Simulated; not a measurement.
## Quadrupolar parameters in WO₃ under strain

The cell is a refined structure from the COD, relaxed with PBE at fixed cell and then changed (z stretched by 1 %, ions relaxed).

```
W O
1.0
     7.29800    0.00000    0.00000
    -3.64900    6.32025    0.00000
     0.00000    0.00000    3.93799
W O
3 9
Direct
  0.50000 0.00000 0.00000
  0.50000 0.50000 0.00000
  0.00000 0.50000 0.00000
  0.50000 0.00000 0.50000
  0.50000 0.50000 0.50000
  0.00000 0.50000 0.50000
  0.21157 0.42314 0.00000
  0.78843 0.21157 0.00000
  0.57686 0.78843 0.00000
  0.78843 0.57686 0.00000
  0.21157 0.78843 0.00000
  0.42314 0.21157 0.00000
```

Atom numbers follow the list; atoms alike are taken as one site, whose name carries the number of the first.

Method: Kohn–Sham DFT, PBE, plane waves and PAW, scalar-relativistic, 420 eV cutoff, Γ-centred 5×5×8 k-points, Fermi–Dirac smearing 0.02 eV.

C_Q = eQV_zz/h, which is 24.18 MHz for Q = 1 b and V_zz = 10²¹ V/m²; η = (V_xx − V_yy)/V_zz.

O-17: I = 5/2, Q = -25.58 mb. Quadrupole moments are those of Pyykkö's year-2017 table.

(1) What field gradients does the calculation give at each kind of site?

## Answers

(1) 

```tsv
site	atoms (order as listed)	first shell	V_zz (10²¹ V/m²)	η	C_Q (MHz)
W	1, 2, 3	6 O at 1.89–1.97 Å	24.0	0.40	–
O4	4, 5, 6	2 W at 1.97 Å, angle 180°	4.92	0.01	-3.05
O7	7, 8, 9, 10, 11, 12	2 W at 1.89 Å, angle 150°	1.94	0.02	-1.20
```

At O4 V_zz points along the line of its two bonds (within 1°). At O7 V_zz runs parallel to the line that joins its two neighbours (within 1°).

W has no stable isotope with a ground-state quadrupole moment in the table, so no C_Q is given.

Without spin–orbit coupling the gradients at and beside W can be off by some per cent, at some sites by more.

The relaxation (2 steps) took 7.4 s of wall time (27 s of CPU time) and 0.69 GiB at its peak, on 4 threads of Arm Neoverse V2 (aarch64; 8 cores open to the job, memory cap 8.0 GiB, no GPU), a shared host with a load of 0.6 a core.
